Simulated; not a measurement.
Method: DFT PBE, scalar-relativistic, plane waves, PAW. All cells share a 420 eV cutoff and Γ-centred k meshes spaced about 0.3 Å⁻¹ or finer (0.25 for metals, 2π included). Collinear spin in cells that started with moments and kept them past the coarse steps, no spin elsewhere.

Temperature and zero-point effects are left out. All come from trial cells, and lower structures may exist.

Question: These unrelaxed guesses for CoH₄ are each relaxed within their symmetry. Order them by the energy at which they end, lowest first.
1.

Space group P4mm (No. 99). a = 3.472 Å, b = 3.472 Å, c = 4.016 Å, α = 90.00°, β = 90.00°, γ = 90.00°
```
atom  site  symmetry       x       y       z
  Co    1b       4mm  0.5000  0.5000  0.8562
   H    4d       ..m  0.8030  0.8030  0.4740
```

2.

Space group P3m1 (No. 156). a = 3.166 Å, b = 3.166 Å, c = 5.203 Å, α = 90.00°, β = 90.00°, γ = 120.00°
| atom | site | symmetry | x | y | z |
| --- | --- | --- | --- | --- | --- |
| Co | 1a | 3m. | 0.0000 | 0.0000 | 0.3709 |
| H | 1c | 3m. | 0.6667 | 0.3333 | 0.2751 |
| H | 1b | 3m. | 0.3333 | 0.6667 | 0.3211 |
| H | 1c | 3m. | 0.6667 | 0.3333 | 0.4557 |
| H | 1c | 3m. | 0.6667 | 0.3333 | 0.7116 |

Answer: 2 (ends in P3m1, 0 meV/atom), 1 (ends in P4/mmm, 203 meV/atom). Even the lowest end lies +0.08 eV/atom against the elements.

Weakly bound directions are ill-defined at this level, which has no dispersion term (P3m1, P4/mmm), and this can change margins and order among such cells. With hydrogen, zero-point motion can shift such differences by 10 meV/atom or more. The magnetic state reached may not be the lowest. The P3m1 cell has imaginary phonons, to 324i cm⁻¹ on its k mesh, which in a cell without a gap can be an artefact. Without a clear test, and held by symmetry: P4/mmm. Some structure types and database cells were kept out of the candidates from the start, so a known form may be missing.

Time and hardware: 4 of the runs behind this (inputs of 5 atoms; 2 unconverged or failed) lasted 27 s to 3.9 min of wall time each, on one thread of Intel Xeon Platinum 8259CL (Skylake/Cascade Lake). Launch command: `dft run input.yaml --threads 1 --pin off --max-ram 2560MiB --backend cpu --events-out ev --progress --plain --runs-dir out`. The hosts were shared, so the times are rough. The program was a development build.
